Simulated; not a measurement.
## Structures of Nb2O: which is lowest?

Plane-wave DFT with scalar-relativistic PAW potentials, cutoff 420 eV, Γ-centred meshes chosen by cell and gap, Gaussian smearing with energies taken to zero width. Every cell was relaxed (cell and atoms) in a run of its own, within the symmetry of its start. Functional: PBE.

Relaxed structures (starts from databases or built by putting these elements on another compound's sites):
A. P6_3/mmc, 6 atoms in the computed cell, a = 2.933 Å, c = 11.052 Å; sites (symmetry × multiplicity) Nb 3m. × 4, O -6m2 × 2; start: built
B. C2/c, 6 atoms in the computed cell, a = 2.860 Å, b = 5.212 Å, c = 11.058 Å, β = 95.8°; sites (symmetry × multiplicity) Nb 1 × 8, O 2 × 4; start: built
C. Pnnm, 6 atoms in the computed cell, a = 5.214 Å, b = 5.555 Å, c = 2.838 Å; sites (symmetry × multiplicity) Nb ..m × 4, O ..2/m × 2; start: built
D. Pn-3m, 6 atoms in the computed cell, a = 4.598 Å; sites (symmetry × multiplicity) Nb .-3m × 4, O -43m × 2; start: built

Q: Rank them by energy. Could pressure change the order?

A:
| structure | group | E − E(lowest) (meV/atom) | V (Å³/atom) | gap on mesh (eV) |
| --- | --- | --- | --- | --- |
| B | C2/c | 0.0 | 13.67 | 0.00 |
| C | Pnnm | 14.8 | 13.70 | 0.00 |
| A | P6_3/mmc | 33 | 13.72 | 0.00 |
| D | Pn-3m | 265 | 16.21 | 0.00 |

B is lowest, 15 meV/atom under C. The two lowest differ in volume by under 3 %, too little for a first-order estimate of what pressure does to that pair (other pairs aren't weighed here); with rigid cells even 3 % in favour of the higher one would need about 6 GPa. Other structures may lie lower than all of these, and vibrations aren't counted.

Spin polarisation was left out, and a magnetic state may lie lower.

Cost: 4 timed runs behind this (PBE cell relaxation; inputs of 6 atoms) needed 14 s to 3.8 min of wall time each, on one thread of Arm Neoverse V1. Launch command: `dft run input.yaml --threads 1 --pin off --max-ram 2560MiB --backend cpu --events-out ev --progress --plain --runs-dir out`. The hosts were shared, so the times are rough. The program was a development build.
